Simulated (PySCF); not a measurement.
Runs of PySCF 2.14.0 on OSi. The cell holds a molecule in a box, 2 atoms: a = 11.000 Å, b = 10.000 Å, c = 10.000 Å, α = 90.00°, β = 90.00°, γ = 90.00°. 

```csv
task,level,frozen core bands,conv_tol,exxdiv,three-body dispersion term,gap on the mesh (eV)
excitation energies (Tamm-Dancoff),PBE0,6,1e-08 Ha,ewald,-,7.09
atomic charges,LC-wPBE+D3(BJM),-,1e-07 Ha,ewald,no,12.28
atomic charges,CAM-B3LYP,-,1e-07 Ha,ewald,-,9.75
atomic charges,AM05+D4,-,1e-07 Ha,-,yes,(a)
atomic charges,BP86+D3,-,1e-07 Ha,-,no,(b)
```

Alike in all rows: potentials or basis pob-tzvp-rev2 (all-electron); no spin polarisation; cell as given; k mesh 1 × 1 × 1; smearing fixed.

Estimate the missing entries.

(a) 4.76; (b) 4.78.

Caveats: this is a molecule in a periodic box at the Γ point, so its band gap is the HOMO-LUMO gap; the basis of atomic orbitals isn't converged, which shifts pressures, moduli and gaps; the basis is small and the box finite, so much correlation energy is missing and levels can be off by tenths of an eV (some runs); the iterative solver can pass over a root and still report convergence (some runs); the D4 parameters stored for this functional may belong to another (some runs).

Runs at the PBE level aren't shown here.

Run times: 5 timed runs behind this (inputs of 2 atoms) took 5.1 to 33 s of wall time each (median 10 s), on 2 threads of Intel Xeon at 2.7 GHz. The hosts were shared, so the times are rough.
